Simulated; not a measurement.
Two states of RuF₃

```yaml
crystal:
  lattice:
    - [0.00000, 4.03851, 4.03851]
    - [4.03851, 0.00000, 4.03851]
    - [4.03851, 4.03851, 0.00000]
  atoms:
    - { symbol: Ru, position: [0.00000, 0.00000, 0.00000] }
    - { symbol: Ru, position: [0.50000, 0.50000, 0.50000] }
    - { symbol: F, position: [0.75000, 0.25000, 0.25000] }
    - { symbol: F, position: [0.25000, 0.75000, 0.75000] }
    - { symbol: F, position: [0.25000, 0.75000, 0.25000] }
    - { symbol: F, position: [0.75000, 0.25000, 0.75000] }
    - { symbol: F, position: [0.25000, 0.25000, 0.75000] }
    - { symbol: F, position: [0.75000, 0.75000, 0.25000] }
```

The numbers come from plane-wave PAW DFT: PBE, with U_eff = 3.09 eV on Ru d (all-electron-ortho-atomic projectors), 420 eV, 5×5×5 Γ-centred k points, fermi-dirac occupations (width 0.0159 eV). Nothing was relaxed.

State A: Ru1 up, Ru2 up (collinear spin). State B: Ru1 up, Ru2 down (collinear spin).

**Question.** Which state is lower, and how do they differ?

**Answer.** They are level within 1 meV an atom.

| state | free energy (meV/atom) | largest moment in a small sphere (μB) | net moment (μB/cell) | gap on mesh (eV) | pressure (GPa) | largest force (eV/Å) |
| --- | --- | --- | --- | --- | --- | --- |
| A | 0.9 | 0.65 | 2.00 | 0.60 | -1.2 | 0.49 |
| B | 0.0 | 0.63 | 0.00 | 0.94 | -1.1 | 0.04 |

Origin: a known structure type with other elements, at an estimated volume, so it need not be a known compound. Caveats: the state breaks the symmetry of the cell; an odd or shifted mesh can miss the band edges, so this level's true gap may be smaller.

Timing: of two timed runs behind this (inputs of 8 atoms), the shorter took 5.5 min of wall time and the longer 6.1 min, on one thread of Arm Neoverse V1. Launch command: `dft run input.yaml --threads 1 --pin off --max-ram 2560MiB --backend cpu --events-out ev --progress --plain --runs-dir out`. The hosts were shared, so the times are rough. The program was a development build.
